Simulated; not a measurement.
All cells: G0W0@PBE, full frequency by contour deformation, all-electron datasets in plane waves (scalar-relativistic, Gaussian nuclei); response cutoff 200 eV, empty bands to 200 eV, primitive cells on a 4×4×4 mesh, no spin-orbit coupling. Band edges are those of the mesh. The mesh is coarse, the sums aren't at the basis limit and many cells are compressed or hypothetical, so the values aren't those of the ambient crystals.

(1) Which cell has the G0W0 gap between the Kohn-Sham band edges equal to 7.63 eV?
A. AlP (F-43m), 2 atoms, 18.3 Å³ an atom
B. Li₂O (Fm-3m), 3 atoms, 7.4 Å³ an atom
C. CaSe (Fm-3m), 2 atoms, 23.3 Å³ an atom
D. OsO2 (Fm-3m), 3 atoms, 9.5 Å³ an atom

Results:

(1) B. The others: CaSe 3.27 eV, AlP 2.12 eV, OsO2 1.87 eV.

Model cells at fixed atoms, which needn't be the relaxed known crystals. OsO2: open d or f shells are treated without spin polarisation, so the state needn't be the lowest. The mesh overscreens AlP strongly, which shrinks the G0W0 correction.
